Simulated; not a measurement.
# 91Zr nuclear quadrupole resonance in ZrO2

Cell: an entry of the Crystallography Open Database (COD) whose atoms were relaxed with PBE, the cell held.

```
Zr O
1.0
     5.21300    0.00000    0.00000
     0.00000    4.96700    0.00000
    -0.93808    0.00000    5.23461
Zr O
4 8
Cartesian
  1.2204 0.1998 1.1060
  3.5236 2.6833 1.5113
  3.0546 4.7672 4.1286
  0.7513 2.2837 3.7233
  -0.1318 1.4131 2.0001
  4.8757 3.8966 0.6172
  4.4067 3.5539 3.2345
  -0.6008 1.0704 4.6174
  1.9376 3.7279 2.4937
  2.8064 1.2444 0.1236
  2.3373 1.2391 2.7409
  1.4685 3.7226 5.1110
```

Sites (sets of like atoms) are named by element and the number of their first atom in this list.

The numbers come from a DFT calculation (r2SCAN, plane waves and PAW (field gradients read without the response of the frozen cores, which leaves them typically 4 to 6 % off), scalar-relativistic, 500 eV cutoff, Γ-centred 5×5×5 k-points, Fermi–Dirac smearing 0.02 eV).

91Zr: I = 5/2, Q = -176.0 mb (year-2017 value). Static lattice, zero field.

Question: At which frequencies do the 91Zr NQR lines lie?

Answer: For I = 5/2 and η = 0 the lines are 3|C_Q|/20 and twice that; η pulls their ratio below 2.

| site | atoms | V_zz (10²¹ V/m²) | C_Q (MHz) | η | line frequencies (MHz) |
| --- | --- | --- | --- | --- | --- |
| Zr | 1, 2, 3, 4 | -4.27 | 18.2 | 0.40 | 3.16, 5.29 |

At this cell the r2SCAN pressure is 10 GPa (principal stresses up to 15 GPa in size), so with r2SCAN the cell would grow if it were relaxed. The entry's cell may itself be off. Without spin–orbit coupling (the program notes it for Zr) the gradients can shift by some per cent, and by up to a factor of two, as the program warns.

The run behind this (12 atoms in its input) took 53 s of wall time on one thread of Intel Xeon Platinum 8259CL (Skylake/Cascade Lake), with a peak memory of 0.87 GiB. Launch command: `dft run input.yaml --threads 1 --pin off --max-ram 3072MiB --backend cpu --events-out ev --progress --plain --runs-dir out`. The host was shared with other jobs. The program was a development build.
